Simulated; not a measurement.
This guess for BCl is about to be relaxed.

```
B Cl
1.0
     3.51320    0.00000    0.00000
    -1.75660    3.04252    0.00000
     0.00000    0.00000    3.47265
B Cl
1 1
Direct
  0.66667 0.33333 0.50000
  0.33333 0.66667 0.00000
```

Method: DFT PBE, scalar-relativistic, plane waves, PAW. Cutoff 420 eV, Gaussian smearing, Γ-centred meshes. Cell and atoms relax on a converged mesh. In metals the finer mesh still leaves noise of several meV/atom or more. The steps can't lower the symmetry of their start. No spin polarisation.

A guess keeps its type if space group and coordination stay and the shape of the cell changes little (axis ratios within about 15 %, angles within 6°); the volume may change.

Question: Will the relaxed cell still be of the starting type?

Answer: It keeps its type. The symmetry stays P-6m2 (No. 187). The end has the tungsten carbide type. The volume per atom shrinks by 1.4 %, from 18.6 to 18.3 Å³. The shortest distance goes from 2.67 Å (B–Cl) to 2.65 Å (B–Cl). The ratio c/a of the conventional cell changes by a factor of 0.98. Counting neighbours within 15 % of an atom's shortest distance, the start has B 6, Cl 6 and the end B 6, Cl 6.

The zero of energy is the elements' standard structures at the same level (Cl₂ as a molecule); no fitted shifts are applied.

Question: At what energy does it end?

Answer: +1.60 eV/atom. A positive value: parting into the elements would lower its energy.

The last run used an 18×18×16 mesh (in the run's order of axes) for its 2-atom cell and Gaussian smearing of 0.10 eV. Symmetry constrained the relaxation, so the result can be a saddle point. Another cell of BCl relaxed alike, in P6/mmm, lies 214 meV/atom lower, so this cell isn't the stable form at this level.

Wall times with 2 atoms in the input, where recorded: PBE single point, 1.4 s; PBE cell relaxation (2 runs), 39 to 51 s each. They ran on one thread of Intel Xeon at 2.7 GHz. Launch command: `dft run input.yaml --threads 1 --pin off --max-ram 2560MiB --backend cpu --events-out ev --progress --plain --runs-dir out`. This isn't a like-for-like benchmark. The hosts were shared with other jobs. The program was a development build.
